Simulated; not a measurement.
YCu:

```
Y Cu
1.0
     0.00000    2.87800    2.87800
     2.87800    0.00000    2.87800
     2.87800    2.87800    0.00000
Y Cu
1 1
Direct
  0.50000 0.50000 0.50000
  0.00000 0.00000 0.00000
```

The cell was built by a generator and needn't be a form met in nature.

Base run:

```yaml
Program: an electronic-structure code
Functional: PBE
Potentials_or_basis: built-in PAW
Cutoff: "420 eV (not typed: the program's choice for these potentials)"
k_mesh: 8 × 8 × 8
Occupations: fermi-dirac, width 0.05 eV
Spin: no spin polarisation
```

Its results: band gap on the k mesh none (metal or under the smearing width); pressure 0.0 GPa.

After a change of settings the same cell gave: band gap on the k mesh none (metal or under the smearing width); pressure 2.1 GPa. Which change was it?
A. k mesh from 8 × 8 × 8 to 6 × 6 × 6
B. functional from PBE to LDA
C. functional from PBE to RPBE
D. functional from PBE to PBEsol

C.

RPBE binds less tightly than PBE, so the same cell stands under more pressure.

Caveats: the PAW data sets come from PBE, with cores solved anew for the run's functional, which leaves a small shift of forces and pressure (some runs).

Run times: 8 timed runs behind this (inputs of 2 atoms) took 0.73 to 4.3 s of wall time each (median 2 s), on 2 threads of Arm Neoverse V2. Among them: PBE single point, 0.73 s; PBEsol band structure, 1.8 s; PBE band structure, 2.1 s; LDA band structure, 2.5 s. Each time covers all that its run computed. The hosts were shared with other jobs. The program was a development build.
